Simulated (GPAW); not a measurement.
The system is CrN.

```
Cr N
1.0
     2.89625    0.00000    0.00000
    -1.44812    2.50822    0.00000
     0.00000    0.00000    2.82659
Cr N
1 1
Direct
  0.00000 0.00000 0.00000
  0.66667 0.33333 0.50000
```

The cell comes from a database or a generator and needn't be the stable form of this composition.

Base run:

| Property | Result |
| --- | --- |
| Program | GPAW 26.7.0 |
| Functional | r2SCAN |
| Potentials or basis | GPAW PAW data sets (gpaw-data 1.2.1) |
| Cutoff | 600 eV |
| Basis | pw |
| k mesh | 7 × 7 × 7 |
| Occupations | gaussian, width 0.05 eV |
| Spin | collinear spin, ferromagnetic start |
| Starting moments | [3.0, 0.0] μB |
| Fixed moment | 3 μB |
| Hubbard terms | Cr d U = 3 eV |

Its results: pressure -13.4 GPa; net moment 3.00 μB per cell; site moments Cr +3.27; N -0.26 μB.

**Question.** The run is repeated on the same cell with these changes: fixed moment from 3 μB to none; hubbard terms from Cr d U = 3 eV to Cr d U = 10 eV. What comes out?

**Answer.** Pressure -0.9 GPa; net moment 3.00 μB per cell; site moments Cr +3.27; N -0.21 μB.

Caveats: the cutoff is short for stress and forces, so pressures can be off by a GPa or more; the PAW data sets were made with another functional, which shifts forces and pressure a little; a cell with one magnetic atom can't hold antiferromagnetic order, which such compounds often take; the total moment is fixed, so each spin has its own Fermi level (some runs).

Timing: of two timed runs behind this (inputs of 2 atoms), the shorter needed 55 s of wall time and the longer 2.1 min, on one thread of Intel Xeon at 2.7 GHz. The hosts were shared with other jobs.
